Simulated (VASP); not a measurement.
Input of a VASP 6.6.1 run:

INCAR

```
ALGO = Fast
EDIFF = 1E-4
EDIFFG = -0.08
ENCUT = 520
GGA = PE
IBRION = 2
ISIF = 3
ISMEAR = 0
LASPH = True
LCHARG = False
LREAL = False
LWAVE = False
NELM = 60
NSW = 24
PREC = Normal
SIGMA = 0.15
```

KPOINTS

```
k-points
0
Gamma
  6 6 6
```

The input POSCAR:

```
Te2Pt
1.0
   -2.5840985100      2.5840985100      3.2061489900
    2.5840985100     -2.5840985100      3.2061489900
    2.5840985100      2.5840985100     -3.2061489900
Te Pt
2 1
Direct
    0.5000000000      0.0000000000      0.5000000000
    0.0000000000      0.5000000000      0.5000000000
    0.0000000000      0.0000000000      0.0000000000
```

Potentials or basis: VASP PAW PBE potentials, release 64 (Te, Pt).

Run with:

```console
$ cat potpaw_PBE.64/Te/POTCAR potpaw_PBE.64/Pt/POTCAR > POTCAR
$ mpirun -np 1 vasp_std > vasp.out
```

(1) What does it give for the relaxed volume?

(2) Predict the band gap on the k mesh.

Answers

(1) 29.02 Å³/atom.

(2) none (metal or under the smearing width).

Time and hardware: the PBE cell relaxation behind this (3 atoms in its input) took 53 s on one MPI rank of Intel Xeon Platinum 8488C (Sapphire Rapids). The host was shared, so the time is rough.
